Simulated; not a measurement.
Method: DFT PBE, scalar-relativistic, plane waves, PAW, and for the lanthanide a 4f-in-core norm-conserving potential. All cells share a 630 eV cutoff and Γ-centred k meshes spaced at most about 0.3 Å⁻¹ (about 0.25 or finer for metals, 2π included). No spin polarisation in the final relaxations.

Temperature and zero-point effects are left out.

Compare these two cells of DyPd₂F, each relaxed at this level.

1.

```yaml
crystal:
  lattice:
    - [4.50687, 0.00000, 0.00000]
    - [-2.25344, 3.90307, 0.00000]
    - [0.00000, 0.00000, 5.11015]
  atoms:
    - { symbol: Dy, position: [0.00000, 0.00000, 0.46717] }
    - { symbol: Pd, position: [0.66667, 0.33333, 0.69892] }
    - { symbol: Pd, position: [0.66667, 0.33333, 0.20134] }
    - { symbol: F, position: [0.00000, 0.00000, 0.89114] }
```

2.

```yaml
crystal:
  lattice:
    - [3.81140, 0.00000, 0.00000]
    - [0.00000, 3.81140, 0.00000]
    - [0.00000, 0.00000, 5.03167]
  atoms:
    - { symbol: Dy, position: [0.00000, 0.00000, 0.00000] }
    - { symbol: Pd, position: [0.50000, 0.50000, 0.25050] }
    - { symbol: Pd, position: [0.50000, 0.50000, 0.74950] }
    - { symbol: F, position: [0.00000, 0.00000, 0.50000] }
```

Question: Which would you expect to be lower, and how large is the difference?

Answer: Cell 2 is lower, by 150 meV/atom. Cell 1 has space group P3m1 (No. 156), 22.5 Å³/atom and no gap on its mesh; cell 2 has space group P4/mmm (No. 123), 18.3 Å³/atom and no gap. Counting Dy or Pd atoms around F (for each partner element, those within 1.25 times its shortest distance or 1.15 times the sum of covalent radii, where it is the nearest in units of that sum or under 1.3), cell 1 has F 1 and cell 2 has F 2. The denser one is the lower, and pressure would at first widen the difference. Both come from invented guesses.

Cells relaxed within their symmetry can be saddle points.

The lanthanide is trivalent by construction, without f bands, f moments or other valences.

Run times: of two of the runs behind this (PBE cell relaxation; inputs of 4 atoms), the shorter needed 4 min of wall time and the longer 7.2 min, on one thread of Intel Xeon at 2.7 GHz. Launch command: `dft run input.yaml --threads 1 --pin off --max-ram 2560MiB --backend cpu --events-out ev --progress --plain --runs-dir out`. The hosts were shared, and the program was a development build.
